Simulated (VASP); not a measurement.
# Pb: screened Coulomb integrals in one shell of a free atom (constrained RPA)

Pb, atom in box, 1 atom in the cell. PBE, constrained RPA for the effective Coulomb interaction; PAW potentials Pb_d_GW (PBE set).

Empty bands asked for: 150; Cutoff of the response function (eV): 100.

## Input

INCAR.step1:
```
SYSTEM = Pb
ENCUT    = 420            ! plane-wave cutoff, eV
PREC     = Accurate       ! precision mode
ISMEAR   = -1             ! smearing method
SIGMA    = 0.1            ! smearing width, eV
LASPH    = .True.         ! aspherical terms in the spheres
EDIFF    = 1E-7           ! SCF threshold, eV
GGA      = PE             ! functional
ALGO     = Normal         ! electronic algorithm
NELM     = 150            ! most SCF steps
LWAVE    = .True.         ! write WAVECAR
LCHARG   = .False.        ! write CHGCAR
```

INCAR.step2, as INCAR.step1 but for:
```
- ALGO = Normal
- NELM = 150
+ ALGO = Exact
+ NELM = 1
+ NBANDS = 158
+ LOPTICS = .True.
```

INCAR.step3:
```
SYSTEM = Pb
ENCUT    = 420            ! plane-wave cutoff, eV
PREC     = Accurate       ! precision mode
ISMEAR   = -1             ! smearing method
SIGMA    = 0.1            ! smearing width, eV
LASPH    = .True.         ! aspherical terms in the spheres
GGA      = PE             ! functional
ALGO     = CRPA           ! electronic algorithm
NBANDS   = 160            ! bands
ENCUTGW  = 100            ! cutoff of the response function
PRECFOCK = Fast         
LOCALIZED_BASIS= BLOCH        
LWAVE    = .False.        ! write WAVECAR
LCHARG   = .False.        ! write CHGCAR
NCRPA_BANDS= 8 9 10       
NTARGET_STATES= 8 9 10        
```

INCAR.step4, as INCAR.step3 but for:
```
- NCRPA_BANDS = 8 9 10
```

KPOINTS:
```
k-points
0
Gamma
  1 1 1
```

POSCAR:
```
Pb
1.0
    7.5000000000      0.0000000000      0.0000000000
    0.0000000000      7.5000000000      0.0000000000
    0.0000000000      0.0000000000      7.5000000000
Pb
1
Direct
    0.5000000000      0.5000000000      0.5000000000
```

Commands (each step's output is kept before the next begins):
```
cat potpaw_PBE.64/Pb_d_GW/POTCAR > POTCAR
cp INCAR.step1 INCAR
mpirun -np 4 vasp_std > vasp.out
cp INCAR.step2 INCAR
mpirun -np 4 vasp_std > vasp.out
cp INCAR.step3 INCAR
mpirun -np 4 vasp_std > vasp.out
rm WFULL*.tmp
cp INCAR.step4 INCAR
mpirun -np 4 vasp_std > vasp.out
```

## Result

- Screened Coulomb integral, mean over all pairs of the shell (eV): 5.35

Screened Coulomb integrals of the target levels:

| Left out of the screening | Number of target states | Screened Coulomb mean (eV) | Screened exchange between states (eV) | Bare exchange between states (eV) |
|---|---|---|---|---|
| partly filled shell | 3 | 5.35 | 0.43 | 0.54 |

Target levels:

| Band | Energy (eV) | Occupation |
|---|---|---|
| 8 | -2.70 | 0.33 |
| 9 | -2.70 | 0.33 |
| 10 | -2.70 | 0.33 |

Limits: the atom sits in a small periodic box, whose images bear on all the integrals, and no larger one was tried.

VASP 6.6.1 took 401 s on 4 cores (AMD EPYC 7R43 (Zen 3)), a shared host.
